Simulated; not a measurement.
Ti started in the widest void in rutile TiO2, 73 atoms, charge 0

All numbers come from an electronic-structure code (PAW, plane waves, no spin–orbit coupling) at the single k point (¼, ¼, ¼) without its symmetry partners. The atoms were relaxed with PBEsol in a fixed cell; other functionals are single points on those atoms unless said otherwise. The valence top and gap of the host come from its small cell on a dense mesh, with the band extrema sought between the mesh points, lined up by the mean potential, PBEsol gap 1.87 eV, r²SCAN gap 2.24 eV.

Cell: a = 9.183 Å, b = 9.183 Å, c = 8.817 Å, α = 90.00°, β = 90.00°, γ = 90.00°.

Nearest atoms after relaxation, from the placed atom (for vacancies from the middle of the vacant sites): O at 1.91 Å, O at 1.91 Å, O at 2.01 Å, O at 2.01 Å, O at 2.01 Å, O at 2.02 Å, Ti at 2.56 Å, Ti at 2.56 Å.

Chemical potentials μ are those of reference phases of the elements at zero temperature by the same functional (the usual solids, diamond for C, grey Sn, and the molecules H2, N2, O2, F2, Cl2, Br2 and S8).

```
functional  E(defect) − E(host) − Σ nμ + q·E_VBM (eV)  monopole (eV)  alignment (eV)  formation energy at E_F = VBM (eV)  moment (μB)             wall time, shared host
    PBEsol                                      -1.66           0.00            0.00                               -1.66          1.9  60 s on NVIDIA GB300 (relaxation)
    r²SCAN                                      -1.25           0.00            0.00                               -1.25          2.0               12 s on NVIDIA GB300
```

r²SCAN one-electron levels near the gap (the ten most localised at most), from the host's valence top:

| level (eV) | spin | filling | atoms sharing it | element of the atom with most weight |
| --- | --- | --- | --- | --- |
| -0.25 | down | 1.00 | 43.0 | spread |
| -0.23 | up | 1.00 | 43.0 | spread |
| 2.07 | up | 1.00 | 14.2 | Ti |
| 2.09 | down | 1.00 | 11.7 | Ti |
| 2.45 | up | 1.00 | 32.0 | spread |
| 2.48 | up | 0.92 | 24.8 | spread |
| 2.53 | up | 0.08 | 27.4 | spread |

All elements are taken at their own reference at once; growth conditions shift these energies, within the limits that competing phases set.

One k point and a cell of this size can leave errors of several tenths of an eV in such numbers.
